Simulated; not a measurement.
Level of theory: DFT PBE, scalar-relativistic, plane waves, PAW. All cells share a 420 eV cutoff and Γ-centred k meshes spaced at most about 0.3 Å⁻¹ (about 0.25 or finer for metals, 2π included). No spin polarisation.

All energies are static (0 K, no zero-point motion).

Compare these two cells of BiP3S2, each relaxed at this level.

A.

```cif
data_structure
_symmetry_space_group_name_H-M 'P1'
_symmetry_Int_Tables_number 1
_cell_length_a 3.6744
_cell_length_b 9.3180
_cell_length_c 11.0043
_cell_angle_alpha 88.817
_cell_angle_beta 89.600
_cell_angle_gamma 89.993
_cell_volume 376.68
loop_
_atom_site_label
_atom_site_type_symbol
_atom_site_symmetry_multiplicity
_atom_site_Wyckoff_symbol
_atom_site_fract_x
_atom_site_fract_y
_atom_site_fract_z
_atom_site_occupancy
Bi1 Bi 1 a 0.76358 0.93123 0.82021 1
Bi2 Bi 1 a 0.24835 0.06875 0.17980 1
P1 P 1 a 0.70827 0.55244 0.79072 1
P2 P 1 a 0.20862 0.43583 0.70235 1
P3 P 1 a 0.26462 0.08496 0.70042 1
P4 P 1 a 0.19593 0.44754 0.20927 1
P5 P 1 a 0.74447 0.91505 0.29959 1
P6 P 1 a 0.69223 0.56418 0.29764 1
S1 S 1 a 0.80184 0.72657 0.66670 1
S2 S 1 a 0.30009 0.25794 0.82603 1
S3 S 1 a 0.28421 0.27340 0.33326 1
S4 S 1 a 0.78778 0.74213 0.17401 1
```

B.

```cif
data_structure
_symmetry_space_group_name_H-M 'P2_1/m'
_symmetry_Int_Tables_number 11
_cell_length_a 9.3684
_cell_length_b 3.6829
_cell_length_c 10.8557
_cell_angle_alpha 90.000
_cell_angle_beta 90.302
_cell_angle_gamma 90.000
_cell_volume 374.55
loop_
_atom_site_label
_atom_site_type_symbol
_atom_site_symmetry_multiplicity
_atom_site_Wyckoff_symbol
_atom_site_fract_x
_atom_site_fract_y
_atom_site_fract_z
_atom_site_occupancy
Bi1 Bi 2 e 0.93581 0.25000 0.82228 1
P1 P 2 e 0.56027 0.25000 0.78969 1
P2 P 2 e 0.43506 0.75000 0.70351 1
P3 P 2 e 0.08827 0.75000 0.70444 1
S1 S 2 e 0.73104 0.25000 0.66261 1
S2 S 2 e 0.26325 0.75000 0.83347 1
```

Task: Which is lower in energy, and by how much?

Result: They are level within the accuracy (6 meV/atom apart, with A the lower in these runs). A has space group P1 (No. 1), 31.4 Å³/atom and a gap of 0.70 eV on its mesh; B has space group P2_1/m (No. 11), 31.2 Å³/atom and no gap. A and B both hold P–P chains. Even the lower one lies +0.04 eV/atom against the reference forms of the elements (uncorrected), so neither is stable at this level. In A, Bi on its first site has 1 S at 2.58 Å and 2 P at 2.66–2.67 Å; P on its first site is surrounded by 1 S at 2.13 Å and 2 P at 2.35–2.36 Å; around S on its first site lie 1 P at 2.13 Å and 1 Bi at 2.58 Å; 9 more sites not described. In B, around Bi lie 1 S at 2.58 Å and 2 P at 2.66 Å; P on its first site has 1 S at 2.12 Å and 2 P at 2.37 Å; S on its first site has 1 P at 2.12 Å and 1 Bi at 2.58 Å; 3 more sites not described. Origin: A, invented, then shaken at random and relaxed again; B, invented. The lowest form computed isn't among them: it has space group Pc (No. 7), 21.3 Å³/atom and lies 4 meV/atom below the best shown.

The k mesh leaves some 4 meV/atom of noise in the energy of each metallic cell. Weakly bound directions are ill-defined at this level, which has no dispersion term (P1, P2_1/m), and this can change margins and order among such cells. Spin–orbit coupling, which can matter for Bi, is left out. Kohn–Sham gaps at this level usually fall short of measured ones. The missing spin–orbit coupling can work the other way here. Cells relaxed within their symmetry can be saddle points. Some candidate types were left out of the draw beforehand, so a known form may be missing.
